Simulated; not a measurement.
**Zr, bcc: geometry optimisation**

These are results of an electronic-structure code, DFT, RPBE, plane waves (420 eV) with PAW, scalar-relativistic, not measurements. The PAW files were generated under PBE, with cores re-solved for the functional.

k-point mesh 12×12×12, Fermi-Dirac smearing 0.1 eV, no spin polarisation. Cell and atoms relax.

Starting structure:

```
CELL_PARAMETERS angstrom
-1.79878 1.79878 1.79878
1.79878 -1.79878 1.79878
1.79878 1.79878 -1.79878
ATOMIC_POSITIONS crystal
Zr 0.00000 0.00000 0.00000
```

Q: What cell does the relaxation end in?

A: Im-3m with a = 3.610 Å; 23.53 Å³ per atom against 23.28 at the start (1.1 %).

Q: How much energy does the relaxation gain?

A: 0.7 meV per atom.

Path of the relaxation (the plane waves are chosen anew near the end, which can shift the energy a little):

```csv
step,E − E(final) (meV/atom),V (Å³/atom),P (GPa),max force (eV/Å)
0,0.66,23.281,0.88,0.000
1,0.42,23.709,-0.65,0.000
2,0.02,23.525,-0.01,0.000
3,0.00,23.525,-0.01,0.000
```

Run time: the RPBE relaxation behind this took 2.9 s of wall time on 2 threads of Intel Xeon 6975P-C (Granite Rapids). The host was shared, so the time is rough. The program was a development build.
